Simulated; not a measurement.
The calculation used DFT PBE, scalar-relativistic, plane waves, PAW. Settings: cutoff 420 eV, Γ-centred meshes spaced at most about 0.3 Å⁻¹, and about 0.25 Å⁻¹ or finer for metals (2π included), Gaussian smearing. No spin polarisation in the final relaxations.

All energies are static (0 K, no zero-point motion).

Two relaxed structures of Bi₄Se₃:

A. Space group P6/mmm (No. 191), hexagonal, a = 5.480 Å, c = 9.670 Å. Bi has 4 Bi at 3.16–3.24 Å and 3 Se at 3.59 Å; around Se lie 4 Se at 2.74 Å and 4 Bi at 3.59 Å.

B. Space group Im-3m (No. 229), cubic, a = 7.345 Å. Around Bi lie 6 Se at 3.18 Å and 6 Bi at 3.67 Å; Se is surrounded by 8 Bi at 3.18 Å and 4 Se at 3.67 Å.

**Question.** Which would you expect to be lower, and how large is the difference?

**Answer.** B is lower, by 189 meV/atom. A has space group P6/mmm (No. 191), 35.9 Å³/atom and no gap on its mesh; B has space group Im-3m (No. 229), 28.3 Å³/atom and no gap. Counting Se atoms around Bi (those within 1.25 times the shortest such distance or 1.15 times the sum of covalent radii; the shortest distance is added where it is long for a bond), A has Bi 3 from 3.6 Å and B has Bi 6 from 3.2 Å. The denser one is the lower, and pressure would at first widen the difference. Both come from invented guesses. A third cell relaxed alike, in Pm-3m, lies 50 meV/atom below the lower of the two. The part of the Crystallography Open Database at hand lists Bi4Se3 in space group No. 166, which no cell shown has.

These runs have no spin–orbit coupling, which can matter for Bi. Cells relaxed within their symmetry can be saddle points.

Timing: 3 of the runs behind this (PBE cell relaxation; inputs of 7 atoms) took 84 s to 5.7 min of wall time each, on one thread of Arm Neoverse V2. Launch command: `dft run input.yaml --threads 1 --pin off --max-ram 2560MiB --backend cpu --events-out ev --progress --plain --runs-dir out`. The hosts were shared with other jobs. The program was a development build.
